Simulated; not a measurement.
# ReO3-type FeCl3

Computed with an electronic-structure code (plane waves, PAW, 420 eV cutoff): PBE+U (U_eff = 4 eV on Fe 3d), scalar-relativistic, collinear spin, Γ-centred 6×6×3 mesh, 0.05 eV Gaussian smearing. The datasets are the program's generated set soft_2.

```cif
data_structure
_symmetry_space_group_name_H-M 'P 1'
_symmetry_Int_Tables_number 1
_cell_length_a 6.7763
_cell_length_b 6.7763
_cell_length_c 9.5831
_cell_angle_alpha 45.000
_cell_angle_beta 45.000
_cell_angle_gamma 60.000
_cell_volume 220.02
loop_
_atom_site_label
_atom_site_type_symbol
_atom_site_fract_x
_atom_site_fract_y
_atom_site_fract_z
_atom_site_occupancy
Fe1 Fe 0.00000 0.00000 0.00000 1
Cl1 Cl 0.50000 0.00000 0.75000 1
Cl2 Cl 0.00000 0.00000 0.25000 1
Cl3 Cl 0.00000 0.50000 0.75000 1
Fe2 Fe 0.00000 0.00000 0.50000 1
Cl4 Cl 0.50000 0.00000 0.25000 1
Cl5 Cl 0.00000 0.00000 0.75000 1
Cl6 Cl 0.00000 0.50000 0.25000 1
```

The start was a prototype's sites filled with these elements. The Crystallography Open Database lists the compound in space group R-3, so this is a trial structure. The ideal cubic cell shuts out tilts of the octahedra, which such structures often take.

Magnetic state: antiferromagnetic, site spin moments Fe 3.86, -3.86 μB.

Cell and atoms are those of this level's equilibrium.

Path: Γ–X–M–Γ–R–X | R–M, with Γ = (0.000, 0.000, 0.000), X = (0.000, 0.500, 0.000), M = (0.500, 0.500, 0.000), R = (1.000, 1.000, 1.000) in reciprocal vectors of the calculation's cell.

The run's cell is 2 times the crystal's primitive cell, to hold the magnetic order, so the bands are folded: in its zone Γ = R, which the primitive cell's zone keeps apart.

Problem. Is it a metal or an insulator, and if it has a gap, where are the band edges on this path?

Solution. An insulator with a gap of 0.53 eV on the path, the valence band topping at Γ and the conduction band bottoming at X; the smallest direct gap is 0.53 eV.

Levels between -6 and 6 eV from the Fermi level at the path's named points (both spins alike):
```tsv
point	below E_F (eV)	above E_F (eV)
Γ and R	-4.05 -4.05 -4.05 -2.71 -2.71 -2.71 -2.46 -2.46 -1.12 -1.12 -1.12 -0.95 -0.95 -0.95 -0.27 -0.27 -0.27	1.07 1.07 1.07 1.65 1.65 3.24
X and M	-5.28 -3.79 -3.79 -3.50 -3.16 -2.75 -2.47 -2.04 -1.89 -1.89 -1.67 -1.67 -1.31 -1.30 -1.30 -1.01 -1.01 -0.27	0.26 1.07 1.31 1.31 1.64
```

Within 0.6 eV of the edges the projected states are 99 % Cl 3p at the top of the valence band and 69 % Fe 3d at the bottom of the conduction band. Crossing the gap moves an electron from the anion to the metal: a charge-transfer gap.

Open d and f shells can converge to several self-consistent states; this is the one that the run reached. The program warned that the potential is rough where the density is thin (voids or gaps), so long spacings are poorly fixed. Site moments are of spin, integrated over atomic spheres.

Run time: the run behind this (8 atoms in its input, 3 SCF iterations) needed 2.2 min (wall time) on 2 threads of Arm Neoverse V1, with a peak memory of 1.9 GiB. The command was `dft run input.yaml --threads 2 --pin off --max-ram 2662MiB --backend cpu --events-out ev --progress --plain --runs-dir out`. The host was shared, and the program was a development build.
